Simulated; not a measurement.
**Electric field gradients in CaI2**

```xyz
3
Lattice="4.5440 0.0000 0.0000 -2.2720 3.9352 0.0000 0.0000 0.0000 7.8688" Properties=species:S:1:pos:R:3 pbc="T T T"
Ca    0.0000    0.0000    0.0000
I     0.0000    2.6235    1.7627
I     2.2720    1.3117    6.1061
```

Atom numbers follow the list: Ca1, I2, I3.

The cell was built from the CdI2 type and relaxed in the same program, and has space group P-3m1; it needn't be a known or the stable phase.

Levels of theory: DFT, PBE, all-electron PAW with datasets made for the crystal, scalar-relativistic; DFT, PBE, PAW with the program's default frozen-core files, scalar-relativistic.

For the crystal-made all-electron datasets (AE datasets): a Γ-centred 11×11×6 k mesh, Fermi–Dirac smearing of 0.03 eV, cutoff 260 eV (chosen by the program for this cell), no spin polarisation. PAW takes a cutoff of 420 eV at this cell. The runs share mesh, smearing and spin set-up.

No spin–orbit coupling: at heavy atoms the gradients can be off by tens of per cent for that reason.

Vzz is the principal value of largest size of the traceless field-gradient tensor, in 10²¹ V/m², and η = (Vxx − Vyy)/Vzz with |Vzz| ≥ |Vyy| ≥ |Vxx|.

```
site  site symmetry  Vzz (η), AE datasets      Vzz (η), PAW
 Ca1           -3m.       0.33 (η = 0.00)   0.33 (η = 0.00)
  I2            3m.      -2.64 (η = 0.00)  -2.65 (η = 0.00)
```

(1) Taking Q(I-127) = -0.696 b, what quadrupole coupling constant follows at I2 from AE datasets?

Results:

(1) Cq = eQVzz/h = 24.180 MHz × -0.696 × (-2.64) = 44.4 MHz.

Of two timed runs behind this (inputs of 3 atoms), the shorter took 26 s of wall time and the longer 29 s, on one thread of Intel Xeon 6975P-C (Granite Rapids). Launch command: `dft run input.yaml --threads 1 --pin off --max-ram 4096MiB --backend cpu --events-out ev --progress --plain --runs-dir out`. The hosts were shared with other jobs. The program was a development build.
